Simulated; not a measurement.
## A trial form of B₂P₃

Level of theory: DFT PBE, scalar-relativistic, plane waves, PAW. Cutoff 420 eV, Gaussian smearing, Γ-centred meshes. Cell and atoms relax first on a coarse mesh, the cell is then made exact in the group found at 0.06 to 0.08 Å, and last on a converged mesh; the steps can't lower the symmetry of their start. No spin polarisation.

The guess for B₂P₃ was proposed by analogy with related compounds (R-3m, No. 166). Its size is a guess.

```xyz
10
Lattice="1.6250 0.9382 15.3000 -1.6250 0.9382 15.3000 0.0000 -1.8764 15.3000" Properties=species:S:1:pos:R:3 pbc="T T T"
B     0.0000    0.0000   28.0311
B     0.0000    0.0000   40.7133
B     0.0000    0.0000    5.1867
B     0.0000    0.0000   17.8689
P     0.0000    0.0000   30.0048
P     0.0000    0.0000   42.6870
P     0.0000    0.0000    9.4554
P     0.0000    0.0000    3.2130
P     0.0000    0.0000   15.8952
P     0.0000    0.0000   36.4446
```

Formation energies are uncorrected and refer to the elements' standard structures at the same level. The references include black phosphorus.

**Question.** Which structure results?

**Answer.** The symmetry stays R-3m (No. 166). The volume per atom shrinks by 6.6 %, from 14.0 to 13.1 Å³. The shortest distance goes from 1.97 Å (B–P) to 1.96 Å (B–P). Conventional cell: a = 3.229 Å, c = 43.404 Å. B on its first site has 4 P at 1.97–1.98 Å; B on its second site has 4 P at 1.96–1.98 Å; around P on its first site lie 1 B at 1.98 Å and 3 P at 2.23 Å; P on its second site has 4 B at 1.97–1.98 Å; around P on its third site lie 3 B at 1.96 Å.

```cif
data_structure
_symmetry_space_group_name_H-M 'P 1'
_symmetry_Int_Tables_number 1
_cell_length_a 14.5876
_cell_length_b 14.5876
_cell_length_c 14.5876
_cell_angle_alpha 12.709
_cell_angle_beta 12.709
_cell_angle_gamma 12.709
_cell_volume 130.65
loop_
_atom_site_label
_atom_site_type_symbol
_atom_site_fract_x
_atom_site_fract_y
_atom_site_fract_z
_atom_site_occupancy
B1 B 0.60694 0.60694 0.60694 1
B2 B 0.87963 0.87963 0.87963 1
B3 B 0.12037 0.12037 0.12037 1
B4 B 0.39306 0.39306 0.39306 1
P1 P 0.65256 0.65256 0.65256 1
P2 P 0.92535 0.92535 0.92535 1
P3 P 0.19878 0.19878 0.19878 1
P4 P 0.07465 0.07465 0.07465 1
P5 P 0.34744 0.34744 0.34744 1
P6 P 0.80122 0.80122 0.80122 1
```

**Question.** Give its energy and gap.

**Answer.** The formation energy is −0.05 eV/atom. The gap on the 12×12×12 mesh of the 10-atom cell is 0 eV (a metal).

The last run used Gaussian smearing of 0.10 eV. Weakly bound directions are ill-defined at this level, which has no dispersion term. The reference form of P is held partly by dispersion forces, which this level lacks. Symmetry constrained the relaxation, so the result can be a saddle point. Another cell of the same search, in P3m1, lies 182 meV/atom lower, so this cell isn't the stable form at this level.

Run times: 3 of the runs behind this (PBE cell relaxation; inputs of 10 atoms) needed 40 s to 4.3 min of wall time each, on one thread of Intel Xeon Platinum 8488C (Sapphire Rapids). Launch command: `dft run input.yaml --threads 1 --pin off --max-ram 2560MiB --backend cpu --events-out ev --progress --plain --runs-dir out`. The hosts were shared with other jobs. The program was a development build.
